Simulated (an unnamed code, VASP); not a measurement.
# Al26MoN27 (Mo_Al) in two plane-wave programs

Aim: how closely do two programs agree when they are given the same cell, functional and k mesh? The cell is taken from a series of runs on this material, whose earlier steps may have relaxed, scaled, displaced or heated it; both programs get it as it stands.

Main program and level: unnamed code; plane waves, with VASP 6.6.1 beside it; r2SCAN.

### Step 1. The structure

The cell holds 54 atoms: 26 Al, 27 N and 1 Mo. Cell: a = 9.269 Å, b = 9.269 Å, c = 9.269 Å, α = 60.0°, β = 60.0°, γ = 60.0°. It derives from AlN (AlN (F-43m)). Nearest the centre at fractional (0.333, 0.667, 0.667): Mo54 at 0.03 Å, N44 at 1.96 Å, N41 at 1.97 Å, N35 at 1.97 Å, N43 at 1.98 Å, Al16 at 3.12 Å, Al13 at 3.12 Å, Al26 at 3.12 Å.

Structure file:

```
Al N Mo
1.0
     0.00000    6.55419    6.55419
     6.55419    0.00000    6.55419
     6.55419    6.55419    0.00000
Al N Mo
26 27 1
Cartesian
  6.5591 13.1008 6.5614
  2.1855 8.7277 6.5630
  4.4014 10.8869 6.5785
  8.7395 13.1023 8.7426
  4.3712 2.1799 2.1947
  6.5543 4.3629 2.1947
  4.4015 6.5638 10.9016
  6.5544 2.1796 4.3778
  8.7257 10.8822 10.8971
  6.5541 8.7274 2.1880
  2.2009 4.3326 2.2250
  4.3930 6.5318 2.2165
  2.2010 2.2106 4.3471
  4.3712 4.3629 4.3778
  6.5195 6.5345 4.3430
  4.3928 2.2014 6.5467
  6.5195 4.3279 6.5493
  6.5556 10.9186 4.3791
  2.1839 6.5467 4.3824
  4.3645 8.7274 4.3775
  8.7380 10.9220 6.5615
  4.3649 6.5482 6.5630
  6.5236 8.7649 6.5785
  10.9186 10.9169 8.7422
  6.5236 6.5638 8.7795
  8.7231 8.7559 8.7707
  1.0952 1.0882 1.1031
  3.2807 3.2759 1.1041
  5.4640 5.4573 1.1040
  3.2806 1.0893 3.2908
  5.4657 3.2741 3.2891
  7.6503 5.4589 3.2921
  5.4639 1.0890 5.4723
  7.6503 3.2770 5.4738
  9.8839 5.4094 5.4241
  1.0862 3.2709 3.2855
  3.2805 5.4573 3.2875
  5.4584 7.6460 3.2819
  3.2804 3.2726 5.4723
  5.4686 5.4588 5.4739
  7.6004 7.6933 5.4239
  5.4583 3.2668 7.6609
  7.6004 5.4092 7.7077
  9.8673 7.6761 7.6911
  1.0935 5.4564 5.4712
  3.2797 7.6423 5.4728
  5.4618 9.8251 5.4639
  3.2795 5.4580 7.6573
  5.4673 7.6435 7.6583
  7.6486 9.8269 7.6581
  5.4619 5.4491 9.8398
  7.6487 7.6432 9.8416
  9.8372 9.8212 9.8360
  8.7227 6.5322 6.5469
```

### Step 2. The unnamed code: single point, r2SCAN

The unnamed code runs on its PAW soft_1 files.

A single point takes one fixed geometry, so differences don't come from the geometry; what else differs is listed under the comparison.

input.yaml

```yaml
crystal:
  checkpoint: "../qp1.relax_smeared.run"
  host: checkpoint
basis:
  ecutwfc: 500
  xc_grid: 2
hamiltonian:
  xc: r2scan
  pseudopotentials: { kind: paw, paw: { folder: soft_1 } }
kpoints:
  mp_grid: { grid: [2, 2, 2], shift: [0.5, 0.5, 0.5] }
scf:
  occupations: { method: fermi_dirac, width: 0.01 }
  max_iter: 60
output:
  forces: true
  eigenvalues: true
  charged_corrections: { defect_position: [0.333333, 0.666667, 0.666667] }
checkpoint:
  read: "../qp1.relax_smeared.run"
  write: "../qp1.point_neutral.run"
  compress: false
  write_wavefunctions: false
  write_every: 100000
magnetization:
  spin_polarized: true
  initial_magnetization: 1
  spin_locking: { lock_magnetization: hard }
```

On the command line:

```bash
$ dft run input.yaml --threads 4 --pin off --max-ram 7536MiB --backend cpu --events-out ev --progress --plain --runs-dir out
```

Numbers of over 12 decimals in the logs are rounded to 6 here.

What it wrote:

```text
Warning: This run holds its total moment fixed (magnetization.spin_locking.lock_magnetization: hard) and mixes its density by anderson or broyden (scf.mixing.algorithm, typed or taken by auto). Slabs with a fixed moment have converged under broyden above another state at the same moment, at the default mixing steps and at smaller ones, and under scf.lower_state_search: standard, light or off a state that such a mixer [...]
checkpoint.read: neither the saved density nor the saved orbitals are used: the state is of another total charge, and does not settle where this run's electrons and spins go. The run starts from its atoms. Which states do: the manual's quickstart, A charge series.
crystal.checkpoint: the structure is that of <dir>, a `relax` run, at its step 8: its result, under r2scan at a charge of 1 e; 54 atoms read, 0 with a starting moment; this deck's charge is 0 e; no density is read with it (checkpoint.read); crystal.structure_sha256 for this input is
Engine: dft, aarch64-unknown-linux-gnu
Pseudopotentials: kind: paw
Pseudopotential: Al, paw, valence charge 3, recommended cutoff 500 eV (meta_gga), soft_1/Al.paw
Pseudopotential: N, paw, valence charge 5, recommended cutoff 500 eV (meta_gga), soft_1/N.paw
Pseudopotential: Mo, paw, valence charge 14, recommended cutoff 500 eV (meta_gga), soft_1/Mo.paw
Functional definition: r2SCAN
  parameter k0 = 0.174
  parameter k1 = 0.065
  parameter a1 = 4.9479
  exchange = r2scan_x(k0 = k0, k1 = k1, a1 = a1)
  correlation = r2scan_c
Crystal: 54 atoms, lattice volume = 563.102 Å³
Basis set: ecut = 500 eV, 14331 PW (Γ), exchange–correlation on 144×144×144 points (8 copies of the dense FFT grid, shifted against one another)
Bands: 168, of which v1, the nominal top of the filled ones, is band 114 counted from 1 (113 counted from 0)
Symmetry: 1 space group operations
Space group: P1 (ITA 1), of the structure as read, at distance tolerance 8.3e-5 Å
Magnetic group: BNS 1.1 (UNI 1), of the structure as read, at distance tolerance 8.3e-5 Å
k-points: 4 of 8 (time reversal used)
Non-local potential: Al, projectors of the file, l = 0: 2, l = 1: 2, l = 2: 1
Non-local potential: N, projectors of the file, l = 0: 2, l = 1: 2, l = 2: 1
Non-local potential: Mo, projectors of the file, l = 0: 3, l = 1: 2, l = 2: 2, l = 3: 1
PAW form: soft (Blöchl's): semilocal exchange-correlation on the pseudo side does not see the compensation charge
PAW frozen core: Al, regenerated for the run's functional (the file was generated under x = pbe(κ = 0.804, μ = 0.219515), c = pbe(β = 0.066725))
PAW frozen core: N, regenerated for the run's functional (the file was generated under x = pbe(κ = 0.804, μ = 0.219515), c = pbe(β = 0.066725))
PAW frozen core: Mo, regenerated for the run's functional (the file was generated under x = pbe(κ = 0.804, μ = 0.219515), c = pbe(β = 0.066725))
PAW one-centre angular grid: Al, 302 points (default); XC on 160 Gauss nodes
PAW one-centre angular grid: N, 302 points (default); XC on 160 Gauss nodes
PAW one-centre angular grid: Mo, 590 points (default); XC on 160 Gauss nodes
Initial density: superposition of atomic densities (chi_scale 0.1, normalization cell, long waves kept (reshape's long-wave potential 0.03 eV rms))
Starting moments: Σ|m| = 1 μB on 54 of 54 sites
Initial wavefunctions: pseudopotential atomic-orbital guess
Functional: x = r2scan, c = r2scan; τ floored in thin density (d = 2e-4 eV/Å³)
SCF iter   1: F=—  HF=-29262.331592 eV  |F-HF|=—  |Δ(HF+E_count)|=         —  Δρ=4.40e-2 (↑4.25e-2 ↓4.40e-2)  dr2=5.31e1  dr2_τ=1.74e0  dr2_m=5.98e-2  M=1.000 μB ∫|m|=1.005 μB  β_m=1.00  ethr=3.10e-3  ⟨swp⟩=5.2  Hψ=5348  notcnv=0  defer=216
preconditioner: auto → Resta (q_TF=auto, 2.345 Å⁻¹)  ε∞=3.9  [insulator: Δε(μ)=0.092 eV  Ē_g=13.565 eV  σ=0.010 eV  W_gap=0.66  n_scr=112 (ndim 8)  ℏωp=23.2 eV  f_vac=0.000  D(μ)=24.64/eV (n_scr^D=180)  ε∞_Penn≈3.9]
spin=Collinear: Resta preconditioning applied to the charge; magnetization (m = ρ↑ − ρ↓) channel mixes plain (no charge-response kernel on spin).
SCF iter   2: F=—  HF=-29370.086827 eV  |F-HF|=—  |Δ(HF+E_count)|=    1.08e2  Δρ=3.13e-2 (↑3.11e-2 ↓3.13e-2)  dr2=2.69e1  dr2_τ=6.76e-2  dr2_m=4.10e-2  M=1.000 μB ∫|m|=1.041 μB  β_m=1.00  ethr=3.10e-3  ⟨swp⟩=2.0  Hψ=2465  notcnv=0  defer=385  κ⁻¹=1.0e0(r=1)
[...]
atom  10  N     -0.04921488    -0.04754553    -0.04861790
  atom  11  Al     0.13878123     0.13949393    -0.01004498
  atom  12  N     -0.10477248    -0.10416718    -0.38945011
  atom  13  Al    -0.30364756    -0.17816979     0.39591949
  atom  14  N      0.14278894     0.00978534    -0.12204441
  atom  15  Al     0.13739109    -0.00825966     0.14016184
  atom  16  N     -0.10384105    -0.38620788    -0.10596332
  atom  17  Al     0.09230686     0.54028485     0.53994304
  atom  18  N      0.71252383    -0.75251922    -0.75412512
  atom  19  Al    -0.00616831     0.06101626     0.06173659
  atom  20  N     -0.02406384    -0.01968271    -0.02134047
  atom  21  Al    -0.17848772     0.39433177    -0.30425082
  atom  22  N      0.00944731    -0.12074043     0.14089781
  atom  23  Al    -0.31037649     0.23019189    -0.31289552
  atom  24  N     -0.02797825    -0.00795834    -0.02978115
  atom  25  Al    -0.17847391    -0.30503310     0.39585004
  atom  26  N      0.00925361     0.14263719    -0.12343867
  atom  27  Al    -0.00803721     0.13768075     0.14001580
  atom  28  N     -0.38737663    -0.10323226    -0.10651880
  atom  29  Al     0.53758915     0.09215675     0.53734561
  atom  30  N     -0.75192447     0.71194633    -0.75445120
  atom  31  Al    -0.31010972    -0.30986791     0.22950033
  atom  32  N     -0.02841462    -0.02603657    -0.00939784
  atom  33  Al     0.53628480     0.53692144     0.09156271
[...]
atom  47  Al     0.39693938    -0.30557558    -0.17666753
  atom  48  N     -0.11939241     0.14253962     0.00815153
  atom  49  Al     0.06367469    -0.00762084     0.06054940
  atom  50  N     -0.01980860    -0.02314066    -0.02217775
  atom  51  Al     0.39574418    -0.17765603    -0.30620238
  atom  52  N     -0.11961261     0.00933169     0.14199689
  atom  53  Al     0.22798748    -0.31117704    -0.31379210
  atom  54  N     -0.00828771    -0.02706500    -0.02841500
  max |Σ_I F_I| component: 2.91e-2 eV/Å
--- Band table (eV; the first three rows and the last of 8) ---
  k-point 0 ↑: bands = [... 110 lower, 6.9224, 6.9227, 9.7238, 9.7240, 11.5634, 11.6038, 11.6043, 12.3344, ... 50 higher]
  k-point 1 ↑: bands = [... 110 lower, 6.7789, 6.8731, 9.7759, 9.8455, 11.0016, 11.5657, 11.5945, 12.0649, ... 50 higher]
  k-point 2 ↑: bands = [... 110 lower, 6.7789, 6.8734, 9.7759, 9.8455, 11.0015, 11.5657, 11.5945, 12.0647, ... 50 higher]
  k-point 3 ↓: bands = [... 110 lower, 6.7851, 6.8853, 10.9097, 11.4587, 11.5637, 11.8885, 11.9346, 12.0533, ... 50 higher]
```

It took 2.7 min on 4 threads of Arm Neoverse V1, shared host; peak memory 3 GiB.

### Step 3. VASP: single point, r2SCAN

The same cell, functional, mesh and smearing now go to VASP, with its own data sets.

Lines of VASP's logs that name or quote its potential files are left out.

INCAR

```
SYSTEM = Al26MoN27
PREC = Accurate
ENCUT = 580
EDIFF = 1E-06
NELM = 200
ISMEAR = -1
SIGMA = 0.01
LREAL = Auto
ALGO = Normal
METAGGA = R2SCAN
LASPH = .TRUE.
NBANDS = 152
ISPIN = 2
MAGMOM = -0 -0 0 -0 -0 -0 0 -0 0 -0 0 0 0 -0 0 0 0 -0 -0 -0 -0 -0 0 -0 0 0 0 0 0 0 -0 -0 0 -0 0.02 0 0 0 0 -0 0.02 0 0.02 0.02 -0 0 0 0 0 0 0 0 0 0.82
LMAXMIX = 4
LORBIT = 11
LWAVE = .FALSE.
LCHARG = .FALSE.
ISIF = 2
ISYM = 0
NUPDOWN = 1
GGA_COMPAT = .FALSE.
LMIXTAU = .TRUE.
KPAR = 4
```

POSCAR

```
Al26MoN27
1.0
    0.0000000000      6.5541898631      6.5541898631
    6.5541898631      0.0000000000      6.5541898631
    6.5541898631      6.5541898631      0.0000000000
Al N Mo
26 27 1
Direct
    0.9995981895      0.0015078559      0.9992420037
    0.9997569660      0.0015814689      0.3318651755
    0.9966173099      0.0070983537      0.6644462128
    0.9997719957      0.3341205849      0.9993057801
    0.0002571429      0.3345956193      0.3323359153
    0.0002548478      0.3346031946      0.6654168843
    0.9966056251      0.6666897193      0.0048619830
    0.0002323587      0.6677087187      0.3323204212
    0.9958242491      0.6667948587      0.6645231156
    0.3327065027      0.0011242085      0.9988644514
    0.3323594976      0.0071221406      0.3286854432
    0.3322533754      0.0059227192      0.6643328300
    0.3323628306      0.3308913804      0.0049198678
    0.3333368834      0.3345994703      0.3323357869
    0.3324565453      0.3301657890      0.6645402065
    0.3322560495      0.6666017268      0.0036231004
    0.3324441322      0.6668157126      0.3278843341
    0.6669106005      0.0012244709      0.9989850482
    0.6671471376      0.0015001954      0.3317047873
    0.6667825306      0.0011094164      0.6647978868
    0.6671702712      0.3339450045      0.9992439216
    0.6672298802      0.3341208219      0.3318501996
    0.6728381563      0.3308713017      0.6644545763
    0.6667936286      0.6670449911      0.9988482515
    0.6728266447      0.6666949451      0.3286438964
    0.6715895791      0.6665887599      0.6643282334
    0.0836138133      0.0846856921      0.0824119157
    0.0838693716      0.0845927967      0.4159526480
    0.0837094374      0.0847290801      0.7489327241
    0.0838786037      0.4182185271      0.0823131915
    0.0837290206      0.4181073532      0.4158130781
    0.0839727905      0.4183172865      0.7489137507
    0.0837142180      0.7512106478      0.0824328330
    0.0839538453      0.7512091000      0.4160244516
    0.0724415671      0.7551380502      0.7528871541
    0.4173015567      0.0839746314      0.0817516317
    0.4168533462      0.0847279924      0.4157889951
    0.4172547088      0.0834823519      0.7493230833
    0.4168698959      0.4180601012      0.0824453794
    0.4168406027      0.4183288175      0.4160362944
    0.4208566477      0.4066952536      0.7529353401
    0.4172482854      0.7516044774      0.0811844366
    0.4208431812      0.7551555282      0.4044629717
    0.4195695749      0.7538991767      0.7515994385
    0.7502124956      0.0845514793      0.0822899766
    0.7503180394      0.0846941159      0.4157053146
    0.7496912940      0.0839597020      0.7493714020
    0.7503398408      0.4179653782      0.0824078906
    0.7502478334      0.4182140971      0.4159558897
    0.7503902797      0.4180404983      0.7489331989
    0.7496769883      0.7516296648      0.0817128968
    0.7503716026      0.7512055850      0.4157819316
    0.7491392155      0.7515877722      0.7493161745
    0.3323358929      0.6665496155      0.6643152554
```

KPOINTS

```
Points of the shifted mesh
8
Reciprocal
 0.2500000000  0.2500000000  0.2500000000 1
 0.2500000000  0.2500000000  0.7500000000 1
 0.2500000000  0.7500000000  0.2500000000 1
 0.2500000000  0.7500000000  0.7500000000 1
 0.7500000000  0.2500000000  0.2500000000 1
 0.7500000000  0.2500000000  0.7500000000 1
 0.7500000000  0.7500000000  0.2500000000 1
 0.7500000000  0.7500000000  0.7500000000 1
```

Potentials, in the order of the species: Al, N and Mo_sv (PBE family, release 64).

On the command line:

```bash
$ mpirun -np 8 vasp_std
```

What it wrote:

```text
[banner, memory and clock lines left out]
running    8 mpi-ranks, on    1 nodes
[...]
|                                                                             |
|           W    W    AA    RRRRR   N    N  II  N    N   GGGG   !!!           |
|           W    W   A  A   R    R  NN   N  II  NN   N  G    G  !!!           |
|           W    W  A    A  R    R  N N  N  II  N N  N  G       !!!           |
|           W WW W  AAAAAA  RRRRR   N  N N  II  N  N N  G  GGG   !            |
|           WW  WW  A    A  R   R   N   NN  II  N   NN  G    G                |
|           W    W  A    A  R    R  N    N  II  N    N   GGGG   !!!           |
|                                                                             |
|     For optimal performance we recommend to set                             |
|       NCORE = 2 up to number-of-cores-per-socket                            |
|     NCORE specifies how many cores store one orbital (NPAR=cpu/NCORE).      |
|     This setting can greatly improve the performance of VASP for DFT.       |
[...]
|                                                                             |
|     You enforced a specific xc type in the INCAR file but a different       |
|     [... a line on the potential file left out ...]
|     I HOPE YOU KNOW WHAT YOU ARE DOING!                                     |
|                                                                             |

 LDA part: xc-table for (None), standard interpolation
 POSCAR, INCAR and KPOINTS ok, starting setup
[...]
entering main loop
       N       E                     dE             d eps       ncg     rms          rms(c)
DAV:   1     0.101279006763E+04    0.10128E+04   -0.11930E+05  5016   0.153E+03
DAV:   2    -0.536705270399E+03   -0.15495E+04   -0.14797E+04  6016   0.317E+02
DAV:   3    -0.653719069576E+03   -0.11701E+03   -0.11574E+03  5864   0.931E+01
DAV:   4    -0.655655033913E+03   -0.19360E+01   -0.19246E+01  5600   0.126E+01
[...]
DAV:  17    -0.530927661438E+03    0.12110E-04   -0.11918E-04  5760   0.350E-02    0.145E-02
DAV:  18    -0.530927670959E+03   -0.95208E-05   -0.33902E-05  5264   0.166E-02    0.187E-02
DAV:  19    -0.530927671457E+03   -0.49766E-06   -0.13542E-06  3392   0.345E-03
   1 F= -.53092767E+03 E0= -.53092751E+03  d E =-.325814E-03  mag=     1.0000
```

OUTCAR, selected parts (step 3):

```text
  FREE ENERGIE OF THE ION-ELECTRON SYSTEM (eV)
  ---------------------------------------------------
  free  energy   TOTEN  =      -530.9276714567 eV

  energy  without entropy=     -530.9273456423  energy(sigma->0) =     -530.92750855

 magnetization (x)
# of ion       s       p       d       tot
------------------------------------------
    1       -0.000  -0.002   0.000  -0.002
    2       -0.000  -0.002   0.000  -0.002
    3        0.002   0.001   0.000   0.003
    4       -0.000  -0.002   0.000  -0.002
    5       -0.001  -0.003   0.000  -0.004
    6       -0.000  -0.003   0.000  -0.004
    7        0.002   0.001   0.000   0.003
    8       -0.000  -0.003   0.000  -0.004
    9        0.002   0.000   0.000   0.003
   10       -0.000  -0.002   0.000  -0.002
   11        0.002   0.001   0.000   0.003
   12        0.003   0.001   0.000   0.003
   13        0.002   0.001   0.000   0.003
[...]
--------------------------------------------------
tot          0.022   0.068   1.338   1.428
```

The run ends at a pressure of 2.51 GPa, with forces up to 1.4 eV/Å.

### Step 4. Side by side

Known differences besides the potentials themselves: VASP starts from the moments at which the unnamed code ended; VASP keeps PBE cores, the unnamed code makes them for the functional; the cutoff is 500 eV in the unnamed code and 580 eV in VASP (PREC = Accurate, projectors in real space); site moments are counted in spheres of each program's own size. Total energies have different zeros and are not compared.

Both answers:

```csv
quantity,unnamed code,VASP,difference
"total moment, fixed by the input (μB)",1.00,1.00,0.00
moment on Mo54 (μB),0.82,1.34,-0.53
```

Forces on 7 of the 54 atoms, those with the largest forces and the largest differences (eV/Å; atoms numbered as in POSCAR):

```csv
atom,"unnamed code x, y, z","VASP x, y, z"
Al9,"0.092, 0.540, 0.540","0.100, 0.536, 0.546"
Al15,"0.538, 0.092, 0.537","0.540, 0.092, 0.541"
Al17,"0.536, 0.537, 0.092","0.544, 0.535, 0.096"
N35,"0.713, -0.753, -0.754","0.751, -0.788, -0.789"
N41,"-0.752, 0.712, -0.754","-0.788, 0.751, -0.791"
N43,"-0.752, -0.754, 0.713","-0.787, -0.790, 0.752"
N44,"0.752, 0.751, 0.750","0.787, 0.782, 0.784"
```

The forces differ by 10 meV/Å r.m.s., which is 3.7 % of the r.m.s. force of 0.280 eV/Å (both taken over all components).

### Step 5. Summary of results

* r.m.s. force difference (single point, r2SCAN): 3.7 % of the r.m.s. force

In words: The r.m.s. force difference is 3.7 % of the r.m.s. force (single point, r2SCAN), beyond the 3 % picked in this series as the mark of a large difference. How closely two codes agree says nothing of how well the functional describes the real material.

[Lines on the potential files, build, host, timing and source positions are cut from VASP's logs without a mark.]

[Logs are printed without paths, hosts, clocks, repeated set-up lines and the standing remarks that a program may print on its own settings, such as how far it seeks lower states.]

[Hosts, paths, dates, database ids (printed as entryN), source tags and the programs' standing remarks are cut or masked in the printed files.]

[VASP runs that did not converge can be left out without a line of their own.]
